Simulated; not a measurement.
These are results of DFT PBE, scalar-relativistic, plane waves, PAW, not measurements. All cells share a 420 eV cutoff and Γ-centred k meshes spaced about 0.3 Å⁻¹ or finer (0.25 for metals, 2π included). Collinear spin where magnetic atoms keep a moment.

These are static total energies at zero pressure.

Compare these two cells of Ti2Ga3, each relaxed at this level.

A. (ferromagnetic moments up to 0.2 μB)

```cif
data_structure
_symmetry_space_group_name_H-M 'P-3m1'
_symmetry_Int_Tables_number 164
_cell_length_a 4.3869
_cell_length_b 4.3869
_cell_length_c 5.4484
_cell_angle_alpha 90.000
_cell_angle_beta 90.000
_cell_angle_gamma 120.000
_cell_volume 90.81
loop_
_atom_site_label
_atom_site_type_symbol
_atom_site_symmetry_multiplicity
_atom_site_Wyckoff_symbol
_atom_site_fract_x
_atom_site_fract_y
_atom_site_fract_z
_atom_site_occupancy
Ti1 Ti 2 d 0.33333 0.66667 0.14045 1
Ga1 Ga 1 a 0.00000 0.00000 0.00000 1
Ga2 Ga 2 d 0.33333 0.66667 0.62913 1
```

B. (no moments)

```cif
data_structure
_symmetry_space_group_name_H-M 'I4/mmm'
_symmetry_Int_Tables_number 139
_cell_length_a 2.8763
_cell_length_b 2.8763
_cell_length_c 19.6591
_cell_angle_alpha 90.000
_cell_angle_beta 90.000
_cell_angle_gamma 90.000
_cell_volume 162.64
loop_
_atom_site_label
_atom_site_type_symbol
_atom_site_symmetry_multiplicity
_atom_site_Wyckoff_symbol
_atom_site_fract_x
_atom_site_fract_y
_atom_site_fract_z
_atom_site_occupancy
Ti1 Ti 4 e 0.00000 0.00000 0.40259 1
Ga1 Ga 4 e 0.00000 0.00000 0.19470 1
Ga2 Ga 2 a 0.00000 0.00000 0.00000 1
```

**Question.** Which form is favoured at zero pressure, and by what margin per atom?

**Answer.** B is lower, by 108 meV/atom. A has space group P-3m1 (No. 164), 18.2 Å³/atom and no gap on its mesh; B has Ti and Ga ordered on fcc sites, space group I4/mmm (No. 139), 16.3 Å³/atom and no gap. Counting all near atoms (those within 1.25 times the shortest distance at each site; a plus sign parts nearer from farther groups; a slash parts the counts of unlike sites), A has Ti 11, Ga 8+3/6+6 and B has Ti 12, Ga 12. Their magnetic states differ too. The denser one is the lower, and pressure would at first widen the difference. In A, around Ti lie 8 Ga at 2.65–2.83 Å and 3 Ti at 2.96 Å; Ga on a site of symmetry -3m has 6 Ti at 2.65 Å and 6 Ga at 3.24 Å; around Ga on a site of symmetry 3m lie 5 Ti at 2.66–2.83 Å, 3 Ga at 2.90 Å and 3 Ga at 3.24 Å. In B, Ti is surrounded by 8 Ga at 2.79 Å and 4 Ti at 2.88 Å; around Ga on a site of symmetry 4mm lie 4 Ti at 2.79 Å and 8 Ga at 2.88–2.98 Å; Ga on a site of symmetry 4/mmm is surrounded by 8 Ti at 2.79 Å and 4 Ga at 2.88 Å. Both come from trial cells of a structure search, whose lowest cell (P4/m, 15.9 Å³/atom) lies 149 meV/atom below the lower of the two. The part of the Crystallography Open Database at hand lists Ti2Ga3 in space group No. 83, which no cell shown has.

Another magnetic order may lie lower. Trial moments fell under 0.15 μB along the way in I4/mmm; another start might hold them. Cells relaxed within their symmetry can be saddle points. Some candidate types were left out of the draw beforehand, so a known form may be missing.

Wall-clock times, where recorded: PBE single point (5 atoms), 43 s; PBE cell relaxation (3 runs, 5 to 10 atoms), 3.3 to 3.6 min each. They ran on one thread of Intel Xeon at 2.7 GHz. Launch command: `dft run input.yaml --threads 1 --pin off --max-ram 2560MiB --backend cpu --events-out ev --progress --plain --runs-dir out`. The times give a sense of scale, and aren't a controlled comparison. The hosts were shared, so the times are rough. The program was a development build.
